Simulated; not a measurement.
# Al started in the widest void in cubic perovskite KTaO3, 41 atoms, charge +2

All numbers come from an electronic-structure code (PAW, plane waves, no spin–orbit coupling) at the single k point (¼, ¼, ¼) without its symmetry partners. The atoms were relaxed with PBEsol in a fixed cell; other functionals are single points on those atoms unless said otherwise. The valence top and gap of the host come from its small cell on a dense mesh, with the band extrema sought between the mesh points, lined up by the mean potential, PBEsol gap 2.13 eV, r²SCAN gap 2.63 eV. The charge correction uses an assumed dielectric constant of 200.

Cell: a = 7.971 Å, b = 7.971 Å, c = 7.971 Å, α = 90.00°, β = 90.00°, γ = 90.00°.

Nearest atoms after relaxation, from the placed atom (for vacancies from the middle of the vacant sites): O at 1.79 Å, O at 1.79 Å, O at 1.79 Å, O at 1.79 Å, K at 2.44 Å, K at 2.44 Å, Ta at 2.90 Å, Ta at 2.90 Å.

Chemical potentials μ are those of reference phases of the elements at zero temperature by the same functional (the usual solids, diamond for C, grey Sn, and the molecules H2, N2, O2, F2, Cl2, Br2 and S8).

```csv
functional,E(defect) − E(host) − Σ nμ + q·E_VBM (eV),monopole (eV),alignment (eV),formation energy at E_F = VBM (eV),moment (μB),"wall time, shared host"
PBEsol,-2.82,0.05,0.39,-2.38,1.0,11 s on NVIDIA GB300 (relaxation)
r²SCAN,-3.26,0.05,0.41,-2.80,1.0,6.1 s on NVIDIA GB300
```

Task: How does the monopole term follow by hand for this cubic cell?

Result: q²·α·e²/(4πε₀)/(2εL) with the Madelung constant α = 2.837 and e²/4πε₀ = 14.40 eV·Å: 4 × 2.837 × 14.40 / (2 × 200 × 7.971) = 0.05 eV.

r²SCAN one-electron levels near the gap (the ten most localised at most), from the host's valence top, not corrected for the charge's images:

| level (eV) | spin | filling | atoms sharing it | element of the atom with most weight |
| --- | --- | --- | --- | --- |
| -0.21 | down | 1.00 | 21.4 | spread |
| -0.20 | up | 1.00 | 21.4 | spread |
| -0.14 | down | 1.00 | 20.3 | spread |
| -0.13 | up | 1.00 | 20.3 | spread |
| -0.13 | down | 1.00 | 21.6 | spread |
| -0.13 | up | 1.00 | 21.7 | spread |
| -0.13 | down | 1.00 | 21.8 | spread |
| -0.12 | up | 1.00 | 21.7 | spread |
| -0.06 | down | 1.00 | 11.6 | O |
| -0.05 | up | 1.00 | 12.4 | spread |

The charge may sit partly in a band of the host, at the cell's one k point and not at the band edge; then the formation energy is too high and the charge correction doesn't apply as it stands.

All elements are taken at their own reference at once; growth conditions shift these energies, within the limits that competing phases set.

The ideal cubic host may itself distort, and that gain is in these energies.

One k point and a cell of this size can leave errors of several tenths of an eV in such numbers.
